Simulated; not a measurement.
# Structures of Re2P: which is lowest?

Plane-wave DFT with scalar-relativistic PAW potentials, cutoff 420 eV, Γ-centred meshes chosen by cell and gap, Gaussian smearing with energies taken to zero width. Every cell was relaxed (cell and atoms) in a run of its own, within the symmetry of its start. Functional: PBE.

Relaxed structures (starts from databases or built by putting these elements on another compound's sites):
A. P-3m1, 3 atoms in the computed cell, a = 4.141 Å, c = 2.834 Å; sites (symmetry × multiplicity) Re 3m. × 2, P -3m. × 1; start: built
B. I4_1/amd, 6 atoms in the computed cell, a = 2.915 Å, c = 20.268 Å; sites (symmetry × multiplicity) Re 2mm. × 8, P -4m2 × 4; start: built
C. Fm-3m, 3 atoms in the computed cell, a = 5.642 Å; sites (symmetry × multiplicity) Re -43m × 8, P m-3m × 4; start: built

Task: Rank them by energy. Could pressure change the order?

Result:
```tsv
structure	group	E − E(lowest) (meV/atom)	V (Å³/atom)	gap on mesh (eV)
A	P-3m1	0.0	14.03	0.00
B	I4_1/amd	195	14.35	0.00
C	Fm-3m	280	14.97	0.00
```

A is lowest, 195 meV/atom under B. The lowest is also the densest of these, so pressure wouldn't bring one of the others in at first order. Other structures may lie lower than all of these, and vibrations aren't counted.

Spin-orbit coupling is left out, which matters for the bands of heavy elements.

Run times: 3 timed runs behind this (PBE cell relaxation; inputs of 3 to 6 atoms) took 17 s to 12 min of wall time each, on one thread of various Arm Neoverse processors. Launch command: `dft run input.yaml --threads 1 --pin off --max-ram 2560MiB --backend cpu --events-out ev --progress --plain --runs-dir out`. The hosts were shared, so the times are rough. The program was a development build.
